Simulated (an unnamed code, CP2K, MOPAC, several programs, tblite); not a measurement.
Many methods on one cell: Sc3BN4 (ordering on wurtzite)

Sc3BN4 as one 8-atom ordering (P3m1) on the wurtzite lattice (it has left that coordination), relaxed with r2SCAN in the unnamed code, was computed with several methods. It is trigonal, P3m1 (No. 156); conventional cell a = 3.388 Å, c = 10.091 Å, 12.54 Å³ an atom. B has 4 N at 1.42–2.01 Å; Sc has 4 N at 2.07–2.09 Å; Sc has 5 N at 2.02–2.40 Å; Sc has 4 N at 2.08–2.12 Å; N has 1 B at 1.42 Å and 3 Sc at 2.02 Å; N has 4 Sc at 2.08–2.09 Å; N has 4 Sc at 2.07–2.11 Å; N has 3 B at 2.01 Å and 2 Sc at 2.12–2.40 Å. Spin-unpolarised throughout. Whether this structure exists isn't addressed.

```
CELL_PARAMETERS angstrom
3.38772 0.00000 0.00000
-1.69386 2.93385 0.00000
0.00000 0.00000 10.09085
ATOMIC_POSITIONS crystal
B 0.33333 0.66667 0.02222
Sc 0.33333 0.66667 0.48950
Sc 0.66667 0.33333 0.21375
Sc 0.66667 0.33333 0.76608
N 0.33333 0.66667 0.16286
N 0.33333 0.66667 0.69695
N 0.66667 0.33333 0.42258
N 0.66667 0.33333 0.97606
```

Gaps and times are for a single point on this cell; volume and bulk modulus come from each method's own relaxation or energy curve at fixed shape, which is too stiff where a cell has free coordinates or axes. Times are rough, from shared hosts (Arm Neoverse N1), and each method has its own mesh and cell size. A dagger marks a closed or tiny gap in a crystal that DFT finds insulating: a failure of the method or a wrong SCF state. A double dagger marks a value from a curve with shape and coordinates held. PM6 (MOPAC), PM7 (MOPAC), GFN1-xTB (tblite) treat a cluster of cells at its zone centre, which samples few k points: where these miss a band edge, the gap comes out too large for that reason alone. Gaps from k meshes are read at a limited set of points (mesh, symmetry points, PBE's band edges), so each method's own least gap may be somewhat smaller. xTB and the PM methods were fitted mostly to molecules, and can miss a solid's gap by electronvolts. Minimal bases can be far off for gaps. d marks a direct gap, i an indirect one (no mark: not told apart), a dash a value that wasn't computed or didn't pass its checks.

```csv
method,kind,gap (eV),own volume (Å³/atom),bulk modulus (GPa),atoms computed,processor time
light PBE (260 eV and a coarse mesh),light plane-wave,1.76 i,–,–,8,6.4 s
GFN1-xTB (tblite),tight binding,0.04†,–,–,72,–
PM7 (MOPAC),semi-empirical,4.37,–,–,72,–
PBE,semilocal,1.83 i,12.66,156‡,8,46 s
PM6 (MOPAC),semi-empirical,3.61,–,–,72,–
PBE/SZV (CP2K),small basis,1.54 i,12.22‡,183‡,8,–
r2SCAN,semilocal,2.09 i,12.54,166‡,8,110 s
PBE/DZVP (CP2K),small basis,1.82 i,12.71‡,156‡,8,–
```

Against r2SCAN (2.09 eV) and with closed or daggered gaps left aside, the nearest gap at the points sampled is that of PBE (-0.26 eV) and the farthest that of PM7 (MOPAC) (+2.28 eV). r2SCAN is only a yardstick of convenience: semilocal gaps usually lie below measured ones, which GLLB-SC and hybrids aim to mend.

Volumes against r2SCAN's: PBE +1.0 %.

Runs without a result: GFN2-xTB (tblite) (single point), GLLB-SC (GPAW) (single point).
